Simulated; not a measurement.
Si3P: from a trial structure to a relaxed crystal

Method: DFT PBE, scalar-relativistic, plane waves, PAW. Cutoff 420 eV, Γ-centred k mesh, Gaussian smearing, no spin polarisation in the final step.

Si3P was placed on the Cu3Au (L1_2) structure type (Pm-3m, No. 221), with P in place of Au, Si in place of Cu, at a guessed volume.

```
Si P
1.0
     3.92572    0.00000    0.00000
     0.00000    3.92572    0.00000
     0.00000    0.00000    3.92572
Si P
3 1
Direct
  0.00000 0.50000 0.50000
  0.50000 0.00000 0.50000
  0.50000 0.50000 0.00000
  0.00000 0.00000 0.00000
```

Steps on the 12×12×12 mesh (4 atoms). 3 of 4 steps are shown, and the free energy counts from the last. Trial steps that were taken back and renewals of the plane-wave basis can be among the rows.

| step | ΔF (meV/atom) | V (Å³/atom) | P (GPa) |
| --- | --- | --- | --- |
| 1 | 3.4 | 15.13 | -2.37 |
| 2 | 0.0 | 14.74 | -0.37 |
| 4 | 0.0 | 14.67 | 0.01 |

A final relaxation ran on a 12×12×12 mesh. The relaxed crystal, Pm-3m (No. 221):

Space group Pm-3m (No. 221). a = 3.886 Å, b = 3.886 Å, c = 3.886 Å, α = 90.00°, β = 90.00°, γ = 90.00°
| atom | site | symmetry | x | y | z |
| --- | --- | --- | --- | --- | --- |
| Si | 3c | 4/mm.m | 0.0000 | 0.5000 | 0.5000 |
| P | 1a | m-3m | 0.0000 | 0.0000 | 0.0000 |

For Si3P, the volume per atom is 14.67 Å³ and the density is 3.26 g/cm³. The energy over the elements is 0.59 eV/atom and the gap on the 12×12×12 mesh is 0 eV (a metal).

The zero of energy is the elements' standard structures at the same level; no fitted shifts are applied.

The final run used a 12×12×12 mesh on its 4-atom cell and 0.10 eV smearing. For metals, differences of a few meV/atom aren't resolved.

A later test with randomly moved atoms lowered the energy by 348 meV/atom on a coarse mesh, so it isn't stable against such moves and is likely a saddle point held by symmetry.

Cost: 5 runs of about 18 core-minutes in all, on Arm Neoverse V2 (shared hosts).